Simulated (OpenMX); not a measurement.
Crystal: CuO.

```xyz
2
Lattice="2.8363 0.0000 0.0000 -1.4182 2.4563 0.0000 0.0000 0.0000 2.7681" Properties=species:S:1:pos:R:3 pbc="T T T"
Cu    0.0000    0.0000    0.0000
O     1.4182    0.8188    1.3841
```

Measurements of this composition are mostly on another form, of space group No. 15.

Base run:

```yaml
Program: OpenMX 3.8.5
Functional: PBE
Potentials_or_basis: OpenMX 2013 PBE set, Cu6.0H-s3p2d2, O6.0-s2p2d1, grid cutoff 500 Ry
k_mesh: 9 × 9 × 7
Occupations: fermi-dirac, width 0.05 eV
Spin: no spin polarisation
```

Its results: band gap on the k mesh none (metal or under the smearing width); pressure 2.6 GPa.

Problem. The run is repeated on the same cell with these changes: dispersion from none to D4. What comes out?

Solution. Band gap on the k mesh none (metal or under the smearing width); pressure -1.5 GPa.

Dispersion adds attraction, which lowers the pressure at fixed volume and, as a term added to the energy, leaves the levels alone.

Caveats: the real-space grid is too coarse here: the forces don't sum to zero and aren't listed, and the energy moves when atoms move against the grid; the basis of atomic orbitals isn't converged, which shifts pressures, moduli and gaps; an odd number of electrons without spin polarisation forces a metal; a magnetic or distorted state may lie lower; the run has no spin polarisation; semilocal functionals often make such compounds metallic where correlation or magnetic order opens a gap, which also shifts bond lengths; pairwise dispersion overbinds metals, which lowers pressure and volume (some runs).

Wall-clock times with 2 atoms in the input: PBE single point, 2.5 min; PBE+D4 single point, 2.8 min. They ran on one thread of Intel Xeon at 2.6 GHz (Ice Lake). This isn't a like-for-like benchmark. The hosts were shared with other jobs, which can slow a run.
